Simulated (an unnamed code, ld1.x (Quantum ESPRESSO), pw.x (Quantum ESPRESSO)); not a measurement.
**Equation-of-state test of one TM potential (Nb)**

Nb (Z = 41), norm-conserving Troullier–Martins (Kleinman–Bylander form), made with ld1.x (Quantum ESPRESSO) 7.5 (PBE, scalar-relativistic). Core [Kr], reference 4d4 5s1 5p0. Waves: 5p (bound, empty): rc 3.40 bohr; 4d (bound): rc 1.95 bohr; 5s (bound): rc 2.40 bohr. Local part: the s channel. Core correction: none.

Crystal test: bcc Nb in pw.x 7.5, no spin, 14³ k-points, Fermi–Dirac smearing 0.01 Ry, cutoffs 50/200 Ry. The reference is all-electron LAPW (unnamed code) with the same functional, mesh and smearing; V0 and B0 come from Birch–Murnaghan fits to the pressures at five volumes. Errors are pseudo minus all-electron; Δ is the rms difference of the E(V) curves that follow from these fits, minima aligned, over ±6 % about the mean V0. Mesh and smearing are coarse, so the numbers serve the comparison and aren't converged zero-temperature values; the lattice is a test structure that the element need not adopt.

```
V (Å³/atom)  P all-electron (GPa)  P pseudo (GPa)
     17.270                  9.63           20.11
     17.725                  4.62           14.34
     18.179                  0.16            9.18
     18.633                 -3.83            4.58
     19.088                 -7.38            0.47
```

All-electron: a0 = 3.314 Å (V0 = 18.20 Å³/atom), B0 = 167.9 GPa.

Pseudopotential: mean pressure error (GPa): +9.10. The pressure does not cross zero within the volumes sampled, so no fit is given. The largest radius (3.40 bohr) exceeds half the bond length (2.71 bohr), so the spheres overlap, which is one possible source of error among others. This is a poor potential for the solid.

Problem. At the middle volume, how do free energy and pressure move when the wave cutoff is lowered (ecutrho kept at four times it)?

Solution.

```tsv
cutoff (Ry)	shift of F (meV/atom)	shift of P (GPa)
22	+1832.9	-49.55
30	+211.6	-9.94
40	+8.3	-0.76
```

The run at the middle volume (104 k-points, 9 iterations) took about 6.8 s on one core of a shared host (Neoverse-V1, 32 threads, 247 GiB, load 10).
